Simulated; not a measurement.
The elements of this relaxed trial crystal are hidden behind letters.

```
lattice vectors (Å)
  -3.0013    3.0013    5.9550
   3.0013   -3.0013    5.9550
   3.0013    3.0013   -5.9550
fractional positions
X 0.2500 0.7500 0.5000
X 0.5000 0.5000 0.0000
X 0.7500 0.2500 0.5000
Z 0.0000 0.0000 0.0000
Q 0.1066 0.1066 0.4437
Q 0.3371 0.8934 0.0000
Q 0.6629 0.6629 0.5563
Q 0.8934 0.3371 0.0000
```

Level of theory: DFT PBE, scalar-relativistic, plane waves, PAW. Plane waves to 420 eV, a 6×6×6 mesh through Γ for the 8-atom cell and 0.02 eV Gaussian smearing; no spin polarisation.

* Space group: I-42m (No. 121)
* Conventional cell: a = 6.003 Å, c = 11.910 Å
* Volume per atom: 26.82 Å³
* Density: 4.48 g/cm³
* Energy over the elements: +0.036 eV/atom
* Gap on the 6×6×6 mesh of the 8-atom cell: 0.69 eV

Energies are uncorrected and count from the elements' standard states at the same level.

Q: X is a p-block element of period 3, Z is a p-block element of period 2 and Q is a p-block element of period 5. Which elements are they?

A: X = Al, Z = B, Q = Sb, so the formula is Al3BSb4. Density times volume gives a mean mass of 4.48 × 26.82/1.6605 = 72.4 u per atom, and this set has 72.3 u. Al on a site of symmetry -4 has 4 Sb at 2.67 Å; B has 4 Sb at 2.33 Å; around Sb lie 1 B at 2.33 Å and 3 Al at 2.67–2.73 Å; 1 more site not described. Other sets within the hints have nearly the same mass, so mass alone doesn't settle it; this one was computed.

Spin–orbit coupling, which can matter for Sb, is left out. Kohn–Sham gaps at this level usually fall short of measured ones. The missing spin–orbit coupling can work the other way here. A structure relaxed within its symmetry needn't be a true minimum.

Wall time of the runs with 8 atoms in the input, where recorded: PBE single point, 5.3 s; PBE cell relaxation (2 runs), 38 to 78 s each. They ran on one thread of Intel Xeon Platinum 8488C (Sapphire Rapids). Launch command: `dft run input.yaml --threads 1 --pin off --max-ram 2560MiB --backend cpu --events-out ev --progress --plain --runs-dir out`. This isn't a like-for-like benchmark. The hosts were shared, and the program was a development build.
